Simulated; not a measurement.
## RbZn4As3, relaxation

The command:

```bash
dft run input.yaml --threads 2 --pin off --max-ram 2560MiB --backend cpu --events-out ev --progress --plain --runs-dir out
```

The input file (plane waves):

```yaml
crystal:
  lattice:
    - [4.140676, 0.0, 0.0]
    - [0.0, 4.140676, 0.0]
    - [0.0, 0.0, 10.474307]
  atoms:
    - { symbol: Rb, position: [0.0, 0.0, 0.5] }
    - { symbol: Zn, position: [0.0, 0.5, 0.15487] }
    - { symbol: Zn, position: [0.5, 0.0, 0.15487] }
    - { symbol: Zn, position: [0.0, 0.5, 0.84513] }
    - { symbol: Zn, position: [0.5, 0.0, 0.84513] }
    - { symbol: As, position: [0.5, 0.5, 0.28373] }
    - { symbol: As, position: [0.5, 0.5, 0.71627] }
    - { symbol: As, position: [0.0, 0.0, 0.0] }
  symmetry: { tolerance: 0.0003 }
kpoints:
  mp_grid: { grid: [8, 8, 4], shift: [0, 0, 0] }
magnetization:
  spin_polarized: false
scf:
  occupations: { method: fermi_dirac }
  lower_state_search: "off"
hamiltonian:
  pseudopotentials: { kind: paw }
  xc: pbe
basis:
  ecutwfc: 420
  fft_grid_basis: typed
relax:
  max_steps: 80
  cell: { p_target: 0.0 }
  f_tol: 0.03
output:
  forces: true
  stress: true
  eigenvalues: true
  bader: true
  populations: true
  elf: true
  write_potential: true
  volumetric_format: npy
  dos:
    e_range: [-12, 8]
    de: 0.05
    projected: { site_lists: { As: [As], Rb: [Rb], Zn: [Zn] } }
  write_density: true
checkpoint:
  read: saved_state
```

Origin of the cell: a known structure type with other elements, at an estimated volume, so it need not be a known compound.

The smearing width isn't typed, so it takes its default of 0.1 eV.

The saved state is a converged single point of the same cell.

Excerpt of the output:

```
Pseudopotentials: kind: paw
Pseudopotential: Rb, paw, valence charge 9, recommended cutoff 420 eV (normal), Rb.paw
Pseudopotential: Zn, paw, valence charge 12, recommended cutoff 420 eV (normal), Zn.paw
Pseudopotential: As, paw, valence charge 15, recommended cutoff 420 eV (normal), As.paw
Functional definition: PBE
  exchange = pbe_x(kappa = kappa, mu = beta*pi^2/3)
  correlation = pbe_c(beta = beta)
Crystal: 8 atoms, lattice volume = 179.584 Å³
Basis set: ecut = 420 eV, 3499 PW (Γ), exchange–correlation on 60×60×144 points (8 copies of the dense FFT grid, shifted against one another)
Bands: 62, of which v1, the nominal top of the filled ones, is band 51 counted from 1 (50 counted from 0)
Symmetry: 16 space group operations
[… 9 lines left out …]
Initial density: read from a saved state, or passed on in memory by an earlier SCF of this step, an earlier step, the calling program or the single point that the run made first
Functional: x = pbe(κ = 0.804, μ = 0.219515), c = pbe(β = 0.066725)
SCF iter   1: F=—  HF=-31114.158344 eV  Δρ=9.87e-4  dr2=2.68e-3
SCF iter   2: F=—  HF=-31114.158811 eV  Δρ=5.90e-4  dr2=8.81e-4
SCF iter   3: F=—  HF=-31114.159215 eV  Δρ=2.97e-4  dr2=1.58e-4
SCF iter   4: F=—  HF=-31114.159195 eV  Δρ=1.26e-4  dr2=3.53e-5
SCF iter   5: F=—  HF=-31114.159233 eV  Δρ=4.78e-5  dr2=5.60e-6
SCF iter   6: F=—  HF=-31114.159237 eV  Δρ=1.84e-5  dr2=1.02e-6
SCF iter   7: F=—  HF=-31114.159239 eV  Δρ=6.80e-6  dr2=1.12e-7
SCF iter   8: F=-31114.159239 eV  HF=-31114.159239 eV  Δρ=1.73e-6  dr2=8.94e-9
relax step   1: F+E_penalty+E_count = -31114.159239 eV  Δ(F+E_penalty+E_count) = +0.000e0 eV  max|allowed force component| = 5.906e-1 eV/Å  Δτ_max = 0.0000 Å  P = +2.773 GPa  Ω = 179.584 Å³ […]
relax step   2: F+E_penalty+E_count = -31114.237276 eV  Δ(F+E_penalty+E_count) = -7.804e-2 eV  max|allowed force component| = 1.261e-1 eV/Å  Δτ_max = 0.0582 Å  P = +0.459 GPa  Ω = 184.645 Å³ […]
relax step   3: F+E_penalty+E_count = -31114.241716 eV  Δ(F+E_penalty+E_count) = -4.441e-3 eV  max|allowed force component| = 5.841e-3 eV/Å  Δτ_max = 0.0127 Å  P = +0.050 GPa  Ω = 186.010 Å³ […]
relax step   4: F+E_penalty+E_count = -31114.241696 eV  Δ(F+E_penalty+E_count) = +2.003e-5 eV  max|allowed force component| = 9.867e-4 eV/Å  Δτ_max = 0.0001 Å  P = +0.007 GPa  Ω = 186.180 Å³ […]
relax step   5: F+E_penalty+E_count = -31114.243996 eV  Δ(F+E_penalty+E_count) = -2.300e-3 eV  max|allowed force component| = 1.527e-3 eV/Å  Δτ_max = 0.0000 Å  P = +0.006 GPa  Ω = 186.180 Å³  stress off target by 1.30e-2 GPa […]
SCF 5 converged in 8 iterations: F = -31114.243996 eV  dr2 = 4.07e-11
basis re-selected at this cell: Δ(F+E_penalty+E_count) = -2.300e-3 eV, ΔP = -0.001 GPa vs the last step (what re-selecting the basis moved, of the pressure what is left beyond the Pulay corre […]
SCF converged after 8 iterations
Free energy (F): -31114.243996 eV
Harris-Foulkes:  -31114.243996 eV  (|F-HF|=2.18e-11)
Internal energy: -31114.230112 eV  (E = F + TS)
E sigma→0 (E₀):  -31114.237054 eV
Entropy (-TS):   -0.013884 eV (-1.736 meV/atom)
Fermi energy:    8.014802 eV
--- Per-component energies (eV) ---
  E_band       = -778.974730
  E_kinetic    = 1025.096871
  E_local      = -16540.128503  (includes V_loc(G=0)·N_el)
  E_nonlocal   = 614.813348
  E_hartree    = 7814.724896
  E_xc         = -916.774156
  E_vxc        = -582.174238  (∫ρ·V_xc dr)
  E_paw        = -15433.452957  (= ΣΔE_a)
  E_vpaw       = -926.030863  (= ΣTr[D̂ρ^β])
  E_aug_tail   = -0.001406  (compensation charges beyond the density's cutoff)
  E_ewald      = -7678.508205
  E_smearing   = -0.013884  (= −TS)
  Σ components = -31114.243996   (vs F -31114.243996, Δ=0.00e0)
--- Forces (eV/Å), atoms counted from 1 ---
  atom   1  Rb     0.000000     0.000000     0.000000
  atom   2  Zn    -0.000000     0.000000    -0.000320
  atom   3  Zn    -0.000000     0.000000    -0.000320
  atom   4  Zn     0.000000     0.000000     0.000320
  atom   5  Zn     0.000000     0.000000     0.000320
  atom   6  As     0.000000     0.000000    -0.001527
  atom   7  As    -0.000000     0.000000     0.001527
  atom   8  As    -0.000000    -0.000000     0.000000
  max |Σ_I F_I| component: 2.17e-19 eV/Å
--- Stress (GPa, compression-positive) ---
        0.002162       0.000000      -0.000000
        0.000000       0.002162       0.000000
       -0.000000       0.000000       0.012999
  P = ⅓ Tr σ = 0.0058 GPa (0.058 kbar)
--- Relaxed structure (4 steps of the walk, 4 accepted, 1 SCFs on fresh bases) ---
  F+E_penalty+E_count = -31114.243996 eV   max|allowed force component| = 1.527e-3 eV/Å   (the final SCF, on the basis selected at the relaxed cell)
  cell:  # Å, volume = 186.1799 Å³
    - [4.207335, 0.0, 0.0]
    - [0.0, 4.207335, 0.0]
    - [0.0, 0.0, 10.517643]
  atoms:
    - { symbol: Rb, position: [0.0, 0.0, 0.500000] }
    - { symbol: Zn, position: [0.0, 0.5, 0.156845] }
    - { symbol: Zn, position: [0.5, 0.0, 0.156845] }
    - { symbol: Zn, position: [0.0, 0.5, 0.843155] }
    - { symbol: Zn, position: [0.5, 0.0, 0.843155] }
    - { symbol: As, position: [0.5, 0.5, 0.289122] }
    - { symbol: As, position: [0.5, 0.5, 0.710878] }
    - { symbol: As, position: [0.0, 0.0, 0.0] }
--- Löwdin populations: 8 sites ---
  site symbol       q [e]
     0     Rb      8.2920
     1     Zn     10.8594
     2     Zn     10.8594
     3     Zn     10.8594
     4     Zn     10.8594
     5     As     16.3681
     6     As     16.3681
     7     As     16.5660
  spilling = 0.009492 (of n_electrons = 102.000000)
--- Bader charges: 8 sites ---
  site symbol  charge [e]  shift [e]
     0     Rb      0.7797     0.0000
     1     Zn      0.4828     0.0027
     2     Zn      0.4828     0.0027
     3     Zn      0.4828     0.0027
     4     Zn      0.4828     0.0027
     5     As     -0.8924     0.0029
     6     As     -0.8924     0.0029
     7     As     -0.9260     0.0050
  estimated error of the sums over rays = 2.5e-4 e
```

The starting structure.

Space group P4/mmm (No. 123); the run's cell has a = 4.141 Å, b = 4.141 Å, c = 10.474 Å, α = 90.00°, β = 90.00°, γ = 90.00°. Shortest distances: As–Zn 2.47 Å, Zn–Zn 2.93 Å.

After:

Space group P4/mmm (No. 123); the run's cell has a = 4.207 Å, b = 4.207 Å, c = 10.518 Å, α = 90.00°, β = 90.00°, γ = 90.00°. Shortest distances: As–Zn 2.52 Å, Zn–Zn 2.98 Å.

* Free energy lowered by: 10.6 meV/atom
* Volume change: 3.67 %
* Final pressure: 0.01 GPa
* Relaxation steps listed: 5

Caveats: the relaxation held the start's symmetry, so the end may be a saddle point.

It ran for 290 s of wall time on 2 CPU thread(s) of a shared host, from a saved density.
